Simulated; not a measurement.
# LaOF: a short molecular-dynamics run

A trajectory of LaOF, a distorted structure with 12 atoms that was not relaxed first: 60 steps of 1 fs under a Langevin thermostat at 100 K.

All numbers below are computed with an electronic-structure code (DFT PBE, plane waves, PAW, scalar-relativistic, no spin polarisation).

## (1) The structure to begin with

The cell holds 12 atoms (F4La4O4): a = 8.239 Å, b = 4.063 Å, c = 5.652 Å, α = 85.59°, β = 89.45°, γ = 90.37°.

Coordinates:

```cif
data_structure
_symmetry_space_group_name_H-M 'P 1'
_symmetry_Int_Tables_number 1
_cell_length_a 8.2393
_cell_length_b 4.0631
_cell_length_c 5.6524
_cell_angle_alpha 85.587
_cell_angle_beta 89.452
_cell_angle_gamma 90.366
_cell_volume 188.65
loop_
_atom_site_label
_atom_site_type_symbol
_atom_site_fract_x
_atom_site_fract_y
_atom_site_fract_z
_atom_site_occupancy
La1 La 0.97990 0.47185 0.74874 1
La2 La 0.49915 0.50414 0.77438 1
La3 La 0.23161 0.01104 0.20141 1
La4 La 0.74181 0.99597 0.21111 1
O1 O 0.00385 0.00960 0.52042 1
O2 O 0.49243 0.98096 0.50661 1
O3 O 0.24030 0.48567 0.49442 1
O4 O 0.76220 0.44576 0.52954 1
F1 F 0.97822 0.01705 0.96846 1
F2 F 0.50991 0.99537 0.00231 1
F3 F 0.25894 0.53346 0.00466 1
F4 F 0.74549 0.48349 0.00056 1
```

## (2) The run

File input.yaml:

```yaml
crystal:
  lattice:
    - [8.239188, -0.026848, 0.039093]
    - [-0.013424, 4.060125, 0.154291]
    - [0.027961, 0.220707, 5.647982]
  atoms:
    - { symbol: La, position: [0.979896, 0.47185, 0.748741] }
    - { symbol: La, position: [0.49915, 0.504144, 0.774383] }
    - { symbol: La, position: [0.231615, 0.011044, 0.201405] }
    - { symbol: La, position: [0.741812, 0.995973, 0.211106] }
    - { symbol: O, position: [0.003855, 0.009601, 0.520422] }
    - { symbol: O, position: [0.492427, 0.980959, 0.506608] }
    - { symbol: O, position: [0.240295, 0.485665, 0.494421] }
    - { symbol: O, position: [0.762202, 0.445758, 0.529541] }
    - { symbol: F, position: [0.978222, 0.017045, 0.968458] }
    - { symbol: F, position: [0.509907, 0.995371, 0.002315] }
    - { symbol: F, position: [0.258939, 0.533464, 0.004664] }
    - { symbol: F, position: [0.745486, 0.483491, 0.000563] }
kpoints:
  mp_grid: { grid: [2, 4, 3] }
magnetization:
  spin_polarized: false
scf:
  occupations: { method: fermi_dirac, width: 0.1 }
hamiltonian:
  pseudopotentials: { kind: paw }
  xc: pbe
basis:
  ecutwfc: 420
md:
  timestep: 1.0
  n_steps: 60
  ensemble: nvt_langevin
  temperature: 100.0
  initial_velocities: maxwell_boltzmann
  seed: 540818
```

The run is started by

```sh
dft run input.yaml --threads 2 --pin off --max-ram 2560MiB --backend cpu --events-out ev --progress --plain --runs-dir out
```

Log (excerpt; [...] marks lines left out):

```text
Warning: md: disabling space-group detection — thermal motion breaks the input geometry's symmetry, so no spatial operation reduces the k-mesh or symmetrises the density; time reversal is kept, so that k and −k are solved as one point where they differ and the mesh holds both, and exact [...]
Warning: RAYON_NUM_THREADS=2 ignored (pool sized by the plan → 2); use --threads N
[...]
Pseudopotentials: kind: paw
Pseudopotential: La, paw, valence charge 11, recommended cutoff 420 eV (normal), La.paw
Pseudopotential: O, paw, valence charge 6, recommended cutoff 420 eV (normal), O.paw
Pseudopotential: F, paw, valence charge 7, recommended cutoff 420 eV (normal), F.paw
Functional definition: PBE
[...]
Crystal: 12 atoms, lattice volume = 188.650 Å³
Basis set: ecut = 420 eV, 3695 PW (Γ), exchange–correlation on 120×60×80 points (8 copies of the dense FFT grid, shifted against one another)
Bands: 60, of which v1, the nominal top of the filled ones, is band 48 counted from 1 (47 counted from 0)
Symmetry: 1 space group operations
k-points: 14 of 24 (time reversal used)
[...]
SCF iter   1: F=—  HF=-30521.524555 eV  |F-HF|=—  |Δ(HF+E_count)|=         —  Δρ=5.30e-3  dr2=9.00e-2  ethr=1.77e-3  ⟨swp⟩=5.2  Hψ=3376  notcnv=0
[...]
md step     0: t =     0.00 fs  T =    91.7 K  F+E_penalty+E_count = -30521.51323438 eV  E_kin = 0.142186 eV  (11 SCF iters)
[...]
md step     1: t =     1.00 fs  T =    96.0 K  F+E_penalty+E_count = -30521.52196876 eV  E_kin = 0.148875 eV  (8 SCF iters)
[...]
SCF iter   3: F=—  HF=-30521.558328 eV  |F-HF|=—  |Δ(HF+E_count)|=   1.53e-5  Δρ=1.73e-4  dr2=5.69e-5  ethr=1.11e-7  ⟨swp⟩=2.0  Hψ=1394  notcnv=0
```

## (3) The output, continued

Output, continued (excerpt; [...] marks lines left out):

```text
SCF iter   4: F=—  HF=-30521.558354 eV  |F-HF|=—  |Δ(HF+E_count)|=   2.59e-5  Δρ=3.40e-5  dr2=2.23e-6  ethr=5.93e-8  ⟨swp⟩=2.0  Hψ=1298  notcnv=0
[...]
md step     2: t =     2.00 fs  T =   112.7 K  F+E_penalty+E_count = -30521.55835322 eV  E_kin = 0.174810 eV  (8 SCF iters)
[...]
md step    16: t =    16.00 fs  T =  1608.6 K  F+E_penalty+E_count = -30524.07281181 eV  E_kin = 2.495165 eV  (5 SCF iters)
[...]
md step    30: t =    30.00 fs  T =  2720.2 K  F+E_penalty+E_count = -30526.72288471 eV  E_kin = 4.219393 eV  (9 SCF iters)
[...]
md step    44: t =    44.00 fs  T =  2593.1 K  F+E_penalty+E_count = -30527.48732949 eV  E_kin = 4.022145 eV  (4 SCF iters)
[...]
md step    58: t =    58.00 fs  T =  1609.2 K  F+E_penalty+E_count = -30526.70667282 eV  E_kin = 2.496089 eV  (5 SCF iters)
md step    59: t =    59.00 fs  T =  1497.0 K  F+E_penalty+E_count = -30526.60555671 eV  E_kin = 2.321987 eV  (4 SCF iters)
[...]
md step    60: t =    60.00 fs  T =  1402.0 K  F+E_penalty+E_count = -30526.50148137 eV  E_kin = 2.174696 eV  (8 SCF iters)
SCF converged after 8 iterations
Free energy (F): -30526.501481 eV
[...]
E sigma→0 (E₀):  -30526.501481 eV
Fermi energy:    10.323088 eV
[...]
--- Forces (eV/Å), atoms counted from 1 ---
  atom   1  La     0.40226028    -0.60739588     4.09259334
  atom   2  La    -1.41630942    -1.23489588     3.10534794
  atom   3  La     0.87369938     0.42016056    -3.61828181
  atom   4  La    -0.30372348     1.20127596    -3.84414093
  atom   5  O     -0.53460458     0.02608306     0.14326737
  atom   6  O      0.09227216    -0.05019086    -0.43835485
  atom   7  O      0.73552232     0.41284450     0.17745419
  atom   8  O     -0.15594205    -0.29783932    -0.48927128
[...]
--- MD trajectory: 60 steps, t = 0.0 → 60.0 fs ---
  final state: T = 1402.0 K   F+E_penalty+E_count = -30526.50148137 eV   E_kin = 2.174696 eV
```

Wall time 6 min (2 threads of Intel Xeon Platinum 8488C (Sapphire Rapids), shared host); peak memory 0.68 GiB.

## (4) Frames and traces

One step in 5; energies are changes from step 0; msd is the mean square displacement from the start, the centre of mass held:

```csv
time (fs),T (K),potential energy change (meV/atom),msd F (Å²),msd La (Å²),msd O (Å²)
0.0,92,0.0,0.000,0.000,0.000
5.0,284,-26.2,0.001,0.000,0.001
10.0,804,-98.5,0.004,0.001,0.003
15.0,1471,-193.5,0.013,0.003,0.010
20.0,2101,-290.2,0.029,0.009,0.023
25.0,2489,-372.9,0.052,0.020,0.041
30.0,2720,-434.1,0.080,0.037,0.062
35.0,2792,-473.5,0.109,0.061,0.081
40.0,2735,-493.3,0.139,0.092,0.092
45.0,2541,-497.4,0.169,0.129,0.090
50.0,2316,-485.7,0.197,0.170,0.078
55.0,1926,-456.5,0.224,0.211,0.064
60.0,1402,-415.7,0.245,0.250,0.052
```

time (fs), T (K) and a bar:
```
      0.0         92 
      3.0        155 #
      5.0        284 ##
      8.0        554 #####
     10.0        804 ########
     13.0       1197 ############
     16.0       1609 #################
     18.0       1899 ####################
     21.0       2130 #######################
     23.0       2338 #########################
     26.0       2554 ############################
     29.0       2671 #############################
     31.0       2737 ##############################
     34.0       2761 ##############################
     37.0       2764 ##############################
     39.0       2745 ##############################
     42.0       2676 #############################
     44.0       2593 ############################
     47.0       2453 ###########################
     50.0       2316 #########################
     52.0       2186 ########################
     55.0       1926 #####################
     57.0       1711 ##################
     60.0       1402 ###############
```

## (5) Positions and forces

Extended XYZ, with forces in eV/Å:

```xyz
12
Lattice="8.239 -0.027 0.039 -0.013 4.060 0.154 0.028 0.221 5.648" Properties=species:S:1:pos:R:3:forces:R:3 pbc="T T T" time_fs=8.0 T=554 dE=-0.7862
La    8.090    2.059    4.325    1.931    1.899   -6.327
La    4.127    2.211    4.462   -0.536    0.600   -7.586
La    1.908    0.087    1.165    0.080   -0.700    7.683
La    6.108    4.074    1.391    0.395   -1.456    8.303
O     0.012    0.109    2.936   -0.072   -0.395   -1.589
O     4.064    4.082    3.019    0.642   -0.175   -0.131
O     1.992    2.097    2.861    0.034    0.092   -0.592
O     6.287    1.922    3.042   -1.243    0.667   -0.857
F     8.073    0.190    5.545    0.446   -1.748    1.587
F     4.191    4.007    0.175   -0.907   -0.367    0.057
F     2.146    2.148    0.102   -0.586    0.155   -0.581
F     6.117    1.937    0.127   -0.184    1.428    0.032
12
Lattice="8.239 -0.027 0.039 -0.013 4.060 0.154 0.028 0.221 5.648" Properties=species:S:1:pos:R:3:forces:R:3 pbc="T T T" time_fs=15.0 T=1471 dE=-2.3219
La    8.100    2.067    4.292    1.254    0.764   -5.385
La    4.122    2.221    4.427   -0.241    0.321   -6.831
La    1.902    0.090    1.203    0.351   -0.808    6.938
La    6.113    4.072    1.433   -0.094   -1.076    7.518
O    -0.025    0.056    2.887    0.042    0.021   -1.043
O     4.086    4.082    3.010    0.372   -0.081   -0.064
O     1.995    2.127    2.842   -0.181   -0.111   -0.494
O     6.254    1.953    2.977   -0.677    0.537   -0.367
F     8.070    0.083    5.614    0.664   -0.559    0.405
F     4.172    3.983    0.170   -0.748   -0.085    0.091
F     2.140    2.141    0.072   -0.703    0.162   -0.407
F     6.105    1.974    0.146   -0.039    0.915   -0.362
12
Lattice="8.239 -0.027 0.039 -0.013 4.060 0.154 0.028 0.221 5.648" Properties=species:S:1:pos:R:3:forces:R:3 pbc="T T T" time_fs=22.0 T=2268 dE=-3.9037
La    8.116    2.078    4.241    0.608    0.151   -4.312
La    4.118    2.230    4.371    0.040    0.058   -5.602
La    1.898    0.093    1.260    0.643   -0.786    5.658
La    6.120    4.068    1.496   -0.597   -0.517    6.002
O    -0.060    0.003    2.809    0.190    0.467   -0.302
O     4.119    4.082    2.999    0.002    0.083    0.059
O     1.994    2.156    2.809   -0.335   -0.328   -0.296
O     6.212    2.002    2.898   -0.128    0.281    0.239
F     8.078   -0.037    5.692    0.837    0.185   -0.533
F     4.136    3.965    0.176   -0.536    0.133    0.052
F     2.120    2.135    0.024   -0.755    0.084   -0.215
F     6.092    2.031    0.157    0.031    0.190   -0.751
12
Lattice="8.239 -0.027 0.039 -0.013 4.060 0.154 0.028 0.221 5.648" Properties=species:S:1:pos:R:3:forces:R:3 pbc="T T T" time_fs=30.0 T=2720 dE=-5.2097
La    8.135    2.092    4.170    0.144   -0.066   -2.904
La    4.113    2.240    4.293    0.157   -0.273   -3.803
La    1.902    0.092    1.343    0.921   -0.544    3.624
La    6.125    4.063    1.585   -0.945    0.094    3.448
O    -0.091   -0.026    2.711    0.427    0.787    0.717
O     4.155    4.087    2.992   -0.461    0.335    0.192
O     1.991    2.182    2.768   -0.393   -0.576    0.077
O     6.160    2.058    2.821    0.323   -0.130    0.960
F     8.111   -0.162    5.765    0.767    0.583   -1.118
F     4.086    3.943    0.187   -0.342    0.298   -0.053
F     2.073    2.124   -0.037   -0.615   -0.073   -0.077
F     6.079    2.095    0.153    0.017   -0.438   -1.064
12
Lattice="8.239 -0.027 0.039 -0.013 4.060 0.154 0.028 0.221 5.648" Properties=species:S:1:pos:R:3:forces:R:3 pbc="T T T" time_fs=38.0 T=2728 dE=-5.8496
La    8.152    2.104    4.090   -0.012   -0.192   -1.213
La    4.109    2.249    4.208   -0.021   -0.634   -1.839
La    1.910    0.088    1.435    1.137   -0.088    1.288
La    6.123    4.061    1.682   -1.065    0.674    0.453
O    -0.108   -0.027    2.643    0.615    0.955    1.533
O     4.167    4.112    2.990   -0.811    0.535    0.231
O     1.974    2.187    2.733   -0.267   -0.747    0.459
O     6.118    2.110    2.784    0.499   -0.686    1.351
F     8.167   -0.261    5.802    0.398    0.781   -1.210
F     4.036    3.926    0.193   -0.188    0.365   -0.122
F     2.006    2.110   -0.099   -0.253   -0.293    0.007
F     6.070    2.141    0.106   -0.031   -0.670   -0.939
12
Lattice="8.239 -0.027 0.039 -0.013 4.060 0.154 0.028 0.221 5.648" Properties=species:S:1:pos:R:3:forces:R:3 pbc="T T T" time_fs=45.0 T=2541 dE=-5.9691
La    8.162    2.114    4.019    0.034   -0.444    0.473
La    4.105    2.253    4.129   -0.403   -0.968   -0.055
La    1.920    0.084    1.515    1.182    0.283   -0.621
La    6.117    4.061    1.764   -0.955    1.082   -1.761
O    -0.110    0.000    2.634    0.531    0.947    1.612
O     4.152    4.150    2.995   -0.863    0.548    0.085
O     1.947    2.163    2.717    0.017   -0.642    0.588
O     6.100    2.131    2.794    0.430   -0.934    1.186
F     8.222   -0.326    5.806   -0.022    0.937   -0.911
F     3.989    3.918    0.192   -0.039    0.351   -0.104
F     1.941    2.092   -0.150    0.189   -0.505    0.086
F     6.065    2.160    0.049   -0.101   -0.654   -0.577
12
Lattice="8.239 -0.027 0.039 -0.013 4.060 0.154 0.028 0.221 5.648" Properties=species:S:1:pos:R:3:forces:R:3 pbc="T T T" time_fs=52.0 T=2186 dE=-5.7126
La    8.170    2.123    3.951    0.195   -0.697    2.256
La    4.100    2.252    4.057   -0.911   -1.205    1.603
La    1.932    0.083    1.590    1.104    0.414   -2.198
La    6.109    4.064    1.836   -0.660    1.281   -3.154
O    -0.096    0.055    2.668    0.096    0.699    1.080
O     4.113    4.194    3.004   -0.548    0.375   -0.199
O     1.927    2.119    2.723    0.381   -0.188    0.432
O     6.101    2.127    2.834    0.177   -0.802    0.537
F     8.279   -0.372    5.792   -0.458    1.111   -0.402
F     3.938    3.922    0.183    0.139    0.287   -0.029
F     1.878    2.064   -0.195    0.665   -0.711    0.195
F     6.061    2.161   -0.011   -0.180   -0.564   -0.120
12
Lattice="8.239 -0.027 0.039 -0.013 4.060 0.154 0.028 0.221 5.648" Properties=species:S:1:pos:R:3:forces:R:3 pbc="T T T" time_fs=60.0 T=1402 dE=-4.9882
La    8.179    2.131    3.887    0.402   -0.607    4.093
La    4.088    2.247    3.988   -1.416   -1.235    3.105
La    1.946    0.083    1.665    0.874    0.420   -3.618
La    6.098    4.074    1.901   -0.304    1.201   -3.844
O    -0.074    0.135    2.733   -0.535    0.026    0.143
O     4.053    4.249    3.005    0.092   -0.050   -0.438
O     1.923    2.073    2.740    0.736    0.413    0.177
O     6.107    2.094    2.889   -0.156   -0.298   -0.489
F     8.332   -0.390    5.763   -0.817    1.208    0.133
F     3.886    3.931    0.174    0.318    0.208    0.040
F     1.829    2.007   -0.227    0.994   -0.830    0.285
F     6.046    2.150   -0.086   -0.189   -0.457    0.413
```

## (6) Results

| quantity | value |
| --- | --- |
| length | 60 steps of 1 fs |
| temperature, first and last step | 92 and 1402 K |
| temperature, second half | mean 2384 K, from 1402 to 2792 K |
| potential energy, second half | -472 meV/atom from the start |
| mean square displacement, second half | F 0.167, La 0.135, O 0.077 Å² |

What this shows: Against a set 100 K the second half averages 2384 K, going from 2720 to 1402 K over that half; the potential energy of that half lies 472 meV/atom under the start, so the atoms have moved to lower-lying arrangements, and the energy set free heats the cell. The farthest move is 0.75 Å against a mean nearest distance of 2.3 Å: a large displacement, and the run is too short to tell whether atoms leave their places. 60 fs on 12 atoms is far too short and small for converged averages.
